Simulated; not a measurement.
This input for fluorite-structured VF2 was spoiled on purpose:

```yaml
crystal:
  lattice:
    - [0.0, 2.544437454, 2.544437454]
    - [2.544437454, 0.0, 2.544437454]
    - [2.544437454, 2.544437454, 0.0]
  atoms:
    - { symbol: V, position: [0.0, 0.0, 0.0], spin: 2.0 }
    - { symbol: F, position: [0.25, 0.25, 0.25] }
    - { symbol: F, position: [0.75, 0.75, 0.75] }
basis:
  ecutwfc: 420
  ecutrho_ratio: 4
kpoints:
  mp_grid: { grid: [10, 10, 10] }
hamiltonian:
  xc: pbesol
scf:
  occupations: { method: gaussian, width: 0.05 }
  max_iter: 60
output:
  forces: true
  stress: true
```

Launched as:
```sh
dft run input.yaml --threads 4 --pin off --max-ram 4096MiB --backend cpu --events-out ev --progress --plain --runs-dir out
```

Task: What is wrong with it?

Result: A moment without spin polarisation. Against the sound input: magnetization: {"spin_polarized": true} → null; crystal.atoms[0].spin: 2.0 (the cap on iterations is only a precaution).

What the program printed:

```
Error: inconsistent input (magnetization.spin_polarized): false but per-atom `spin:`, `per_species`, `initial_magnetization`, `magnetic_field`, or `spin_locking` is set
```

The input was refused before any iteration. It ran for 0.04 s on 4 threads of Arm Neoverse N1, on a shared host, peak memory 0.03 GiB. The run before the change (PBEsol, 420 eV, 10×10×10 mesh) gave:

| run | P (GPa) | gap on the mesh (eV) | cell moment (μB) | largest force component (eV/Å) |
| --- | --- | --- | --- | --- |
| sound | 0.0 | metal | 3.00 | 0.000 |

The start was a prototype's sites filled with these elements. The Crystallography Open Database lists the compound in space group P42/mnm, so this is a trial structure.

Of that run: A displaced or strained copy of the relaxed cell lay 0.6 meV/atom lower, so on this mesh the structure isn't a minimum; in a metal a finer mesh can change so small a difference. Compounds of this kind are often insulators, Mott or charge-transfer ones with an open 3d shell, so the metal found may come from the functional, which lacks a U or exact exchange, or from the structure. Only parallel moments were tried, so the real magnetic order may be another.
